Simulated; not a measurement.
Equation of state of antimony, fcc

Level of theory: DFT, revPBE, plane waves (420 eV) with PAW, scalar-relativistic. (PAW data from PBE, frozen cores regenerated.)

The cell is scaled uniformly from the relaxed one, with fractional coordinates and shape fixed. Energies are extrapolated to zero smearing, pressures are those at the given smearing. Magnetic state: spin not included.

| V (Å³/atom) | E − E₀ (meV/atom) | P (GPa) |
| --- | --- | --- |
| 24.547 | 88.8 | 9.55 |
| 25.663 | 37.0 | 5.69 |
| 26.778 | 8.9 | 2.62 |
| 27.894 | -0.1 | 0.14 |
| 29.010 | 6.6 | -1.85 |
| 30.126 | 25.9 | -3.44 |
| 31.241 | 55.0 | -4.69 |

**Question.** Fit a third-order Birch-Murnaghan equation.

**Answer.** V₀ = 27.94 Å³/atom, B₀ = 55 GPa, B₀′ = 4.3.

Time and hardware: 7 timed runs behind this (revPBE equation of state) needed 0.7 to 1.2 s of wall time each (median 0.75 s), on 2 threads (processor not recorded). The program was a development build.
